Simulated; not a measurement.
The calculation used DFT PBE, scalar-relativistic, plane waves, PAW. The screen uses 420 eV, coarse Γ-centred meshes (up to 0.6 Å⁻¹ on the start cell), Gaussian smearing of 0.2 eV, tolerances of 0.08 eV/Å and 0.8 GPa and 16 steps at most, with the symmetry of each start kept. No spin polarisation. Energies are free energies per atom, good to about 0.1 eV/atom between metallic cells, end volumes are rough, and groups of ends are read at 0.1 Å.

Two unrelaxed guesses for GaOs4:

A.

```yaml
crystal:
  lattice:
    - [3.27870, 1.89296, 4.76329]
    - [-3.27870, 1.89296, 4.76329]
    - [0.00000, -3.78591, 4.76329]
  atoms:
    - { symbol: Ga, position: [0.00000, 0.00000, 0.00000] }
    - { symbol: Ga, position: [0.50000, 0.50000, 0.50000] }
    - { symbol: Os, position: [0.81108, 0.18892, 0.50000] }
    - { symbol: Os, position: [0.50000, 0.81108, 0.18892] }
    - { symbol: Os, position: [0.18892, 0.50000, 0.81108] }
    - { symbol: Os, position: [0.18892, 0.81108, 0.50000] }
    - { symbol: Os, position: [0.50000, 0.18892, 0.81108] }
    - { symbol: Os, position: [0.81108, 0.50000, 0.18892] }
    - { symbol: Os, position: [0.20398, 0.20398, 0.20398] }
    - { symbol: Os, position: [0.79602, 0.79602, 0.79602] }
```

B.

```yaml
crystal:
  lattice:
    - [4.90066, 0.00000, 0.00000]
    - [0.00000, 4.90066, 0.00000]
    - [0.00000, 0.00000, 3.69518]
  atoms:
    - { symbol: Ga, position: [0.50000, 0.50000, 0.69124] }
    - { symbol: Os, position: [0.24406, 0.50000, 0.07205] }
    - { symbol: Os, position: [0.75594, 0.50000, 0.07205] }
    - { symbol: Os, position: [0.50000, 0.24406, 0.07205] }
    - { symbol: Os, position: [0.50000, 0.75594, 0.07205] }
```

Question: Which is lower as given, and which after relaxing?

Answer: As given, A is lower by 8.01 eV/atom. Relaxed, A is lower by 0.81 eV/atom, so the order holds. A goes from R-3m at 17.7 Å³/atom to R-3m at 16.1 Å³/atom and gains 4.16 eV/atom. B goes from P4mm at 17.7 Å³/atom to P4/mmm at 28.1 Å³/atom and gains 11.35 eV/atom. The closest pair in A goes from Ga–Os and Os–Os at 2.04 Å to Ga–Os at 2.28 Å. The closest pair in B goes from Os–Os at 1.77 Å to Os–Os at 2.32 Å. At the end: counting all near atoms (those within 1.25 times the shortest distance at each site; a plus sign parts nearer from farther groups; a slash parts the counts of unlike sites), A has Ga 2+6/2+12, Os 6+2/8 and B has Ga 8, Os 3+2. The lowest end among all the guesses of this search lies 0.19 eV/atom under the better of the two.

These runs have no spin–orbit coupling, which can matter for Os.

Of two of the runs behind this (PBE cell relaxation; inputs of 5 to 10 atoms), the shorter needed 46 s of wall time and the longer 2.4 min, on one thread of Intel Xeon at 2.7 GHz. Launch command: `dft run input.yaml --threads 1 --pin off --max-ram 2560MiB --backend cpu --events-out ev --progress --plain --runs-dir out`. The hosts were shared with other jobs. The program was a development build.
